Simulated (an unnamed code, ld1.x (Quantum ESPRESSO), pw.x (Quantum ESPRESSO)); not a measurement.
Equation-of-state test of one TM potential (strontium)

strontium, norm-conserving Troullier–Martins (Kleinman–Bylander form), made with ld1.x (Quantum ESPRESSO) 7.5 (LDA (PW92), scalar-relativistic). Core [Kr], reference 4d0 5s2 5p0. Waves: 5s (bound): rc 3.65 bohr; 4d (bound, empty): rc 3.45 bohr; 5p (bound, empty): rc 4.20 bohr. Local part: the p channel. Core correction: a·sin(br)/r model core inside 1.95 bohr.

Atomic tests: cutoffs needed: 6 Ry and 8 Ry (the cutoffs (Ry, on a coarse ladder) from which the occupation-weighted sum of valence levels, in a spherical-Bessel basis at the reference potential, stays within 10 and 1 mRy of its value at 400 Ry) The cutoffs count occupied waves only; the empty 4d level needs 12 Ry at the loose tolerance.; ghost test: no extra level below or beside the all-electron valence levels (s, d, p, f tested) (spherical-Bessel basis up to 400 Ry, 20 bohr box); largest excitation error: -40 meV (all-electron minus pseudo) for 4d1 5s0 5p0, out of 7 test configurations.

Crystal test: bcc Sr in pw.x 7.5, no spin, 10³ k-points, Fermi–Dirac smearing 0.01 Ry, cutoffs 50/200 Ry. The reference is all-electron LAPW (unnamed code) with the same functional, mesh and smearing; V0 and B0 come from Birch–Murnaghan fits to the pressures at five volumes. Errors are pseudo minus all-electron; Δ is the rms difference of the E(V) curves that follow from these fits, minima aligned, over ±6 % about the mean V0. Mesh and smearing are coarse, so the numbers serve the comparison and aren't converged zero-temperature values; the lattice is a test structure that the element need not adopt.

All-electron: a0 = 4.583 Å (V0 = 48.12 Å³/atom), B0 = 13.4 GPa.

Q: How far does the potential miss the all-electron equation of state?

A: mean pressure error (GPa): +0.80. The pressure does not cross zero within the volumes sampled, so no fit is given. The largest radius (4.20 bohr) exceeds half the bond length (3.75 bohr), so the spheres overlap, which is one possible source of error among others. This is a poor potential for the solid. The logarithmic derivative shows an extra or strongly shifted pseudo pole above the reference energy (s near 1.30 Ry).

```csv
V (Å³/atom),P all-electron (GPa),P pseudo (GPa)
45.653,0.77,1.75
46.855,0.37,1.26
48.056,0.02,0.81
49.257,-0.30,0.42
50.459,-0.59,0.06
```

Q: At the middle volume, how do free energy and pressure move when the wave cutoff is lowered (ecutrho kept at four times it)?

A:

| cutoff (Ry) | shift of F (meV/atom) | shift of P (GPa) |
| --- | --- | --- |
| 22 | +0.2 | -0.00 |
| 30 | +0.1 | -0.00 |
| 40 | +0.0 | +0.00 |

Input at the middle volume:

```
&control
  calculation='scf', prefix='x', pseudo_dir='./', outdir='./tmp', tstress=.true., disk_io='none'
/
&system
  ibrav=0, nat=1, ntyp=1, ecutwfc=50, ecutrho=200, nbnd=8,
  occupations='smearing', smearing='fd', degauss=0.01
/
&electrons
  conv_thr=1e-09, mixing_beta=0.4, electron_maxstep=70
/
ATOMIC_SPECIES
Sr 1.0 Sr.UPF
CELL_PARAMETERS angstrom
  -2.29031847 2.29031847 2.29031847
  2.29031847 -2.29031847 2.29031847
  2.29031847 2.29031847 -2.29031847
ATOMIC_POSITIONS crystal
Sr 0.0000 0.0000 0.0000
K_POINTS automatic
10 10 10 0 0 0
```

```bash
pw.x < Sr.scf.in > Sr.scf.out
```

Lines of the output:

```
Message from routine setup:
     using ibrav=0 with symmetry is DISCOURAGED, use correct ibrav instead
     lattice parameter (alat)  =       7.4964  a.u.
     unit-cell volume          =     324.2980 (a.u.)^3
     number of electrons       =         2.00
     number of Kohn-Sham states=            8
     kinetic-energy cutoff     =      50.0000  Ry
     charge density cutoff     =     200.0000  Ry
     scf convergence threshold =      1.0E-09
     Exchange-correlation= PW
     number of k points=    47  Fermi-Dirac smearing, width (Ry)=  0.0100
     iteration #  1     ecut=    50.00 Ry     beta= 0.40
     total energy              =      -6.70666600 Ry
     estimated scf accuracy    <       0.00067259 Ry
     iteration #  2     ecut=    50.00 Ry     beta= 0.40
     total energy              =      -6.70676788 Ry
     estimated scf accuracy    <       0.00025246 Ry
     iteration #  3     ecut=    50.00 Ry     beta= 0.40
     total energy              =      -6.70677740 Ry
     estimated scf accuracy    <       0.00000178 Ry
     iteration #  4     ecut=    50.00 Ry     beta= 0.40
     total energy              =      -6.70677765 Ry
     estimated scf accuracy    <       0.00000002 Ry
     iteration #  5     ecut=    50.00 Ry     beta= 0.40
     total energy              =      -6.70677766 Ry
     estimated scf accuracy    <          3.9E-09 Ry
     iteration #  6     ecut=    50.00 Ry     beta= 0.40
     the Fermi energy is     2.1980 ev
!    total energy              =      -6.70677766 Ry
     estimated scf accuracy    <          1.1E-10 Ry
     smearing contrib. (-TS)   =      -0.00533852 Ry
     The total energy is F=E-TS. E is the sum of the following terms:
     one-electron contribution =       1.22413807 Ry
     hartree contribution      =       0.00334324 Ry
     xc contribution           =      -6.24723342 Ry
     ewald contribution        =      -1.68168702 Ry
     convergence has been achieved in   6 iterations
          total   stress  (Ry/bohr**3)                   (kbar)     P=        8.12
     Message from routine punch:
     Nothing written, as per user request (disk_io='none')
```

The run at the middle volume (47 k-points, 6 iterations) took about 6 s on one core of a shared host (Intel(R) Xeon(R) Platinum 8488C, 192 threads, 744 GiB, load 130).
